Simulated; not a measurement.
All numbers below come from an electronic-structure code, DFT PBE, scalar-relativistic, plane waves, PAW. All cells share a 420 eV cutoff and Γ-centred k meshes spaced about 0.3 Å⁻¹ or finer (0.25 for metals, 2π included). No spin polarisation.

These are static total energies at zero pressure.

Two relaxed structures of BeTe₄:

A.

```
Be Te
1.0
     3.52091    2.03280    4.95264
    -3.52091    2.03280    4.95264
     0.00000   -4.06560    4.95264
Be Te
1 4
Cartesian
  0.0000 0.0000 1.6198
  1.2197 1.8589 6.1937
  -2.2198 0.1268 6.1937
  1.0000 -1.9858 6.1937
  0.0000 0.0000 12.3605
```

B.

```
Be Te
1.0
     3.33552   -2.57787    0.00000
     3.33552    2.57787    0.00000
    -2.25524    0.00000    8.75332
Be Te
1 4
Direct
  0.97324 0.02676 0.00000
  0.01195 0.45378 0.85150
  0.54622 0.98805 0.14850
  0.58049 0.79589 0.60339
  0.20411 0.41951 0.39661
```

Question: Which would you expect to be lower, and how large is the difference?

Answer: B is lower, by 66 meV/atom. A has space group R3 (No. 146), 42.5 Å³/atom and a gap of 0.58 eV on its mesh; B has space group C2 (No. 5), 30.1 Å³/atom and no gap. Counting Te atoms around Be (those within 1.25 times the shortest such distance or 1.15 times the sum of covalent radii), A has Be 3 and B has Be 4. A and B both hold Te–Te units of three or more atoms. Even the lower one lies +0.06 eV/atom against the reference forms of the elements (uncorrected), so neither is stable at this level. In A, around Be lie 3 Te at 2.34 Å; Te on a site of symmetry 1 has 1 Be at 2.34 Å and 1 Te at 2.80 Å; around Te on a site of symmetry 3 lie 3 Te at 2.80 Å. In B, around Be lie 4 Te at 2.50 Å; Te on its first site has 2 Be at 2.50 Å and 1 Te at 2.96 Å; Te on its second site has 1 Te at 2.73 Å and 1 Te at 2.96 Å. Both come from trial cells of a structure search, whose lowest cell (R3m, 30.6 Å³/atom) lies 67 meV/atom below the lower of the two.

Weakly bound directions are ill-defined at this level, which has no dispersion term (R3), and this can change margins and order among such cells. Spin–orbit coupling, which can matter for Te, is left out. Kohn–Sham gaps at this level usually fall short of measured ones. The missing spin–orbit coupling can work the other way here. The zero gap of C2 may come from the functional, which often closes small gaps, or the cell may be a true semimetal. Cells relaxed within their symmetry can be saddle points. Some types were kept out of the candidates beforehand, so the set may lack a known form.

Time and hardware: 3 of the runs behind this (PBE cell relaxation; inputs of 5 atoms) took 63 s to 13 min of wall time each, on one thread of Intel Xeon at 2.7 GHz. Launch command: `dft run input.yaml --threads 1 --pin off --max-ram 2560MiB --backend cpu --events-out ev --progress --plain --runs-dir out`. The hosts were shared, and the program was a development build.
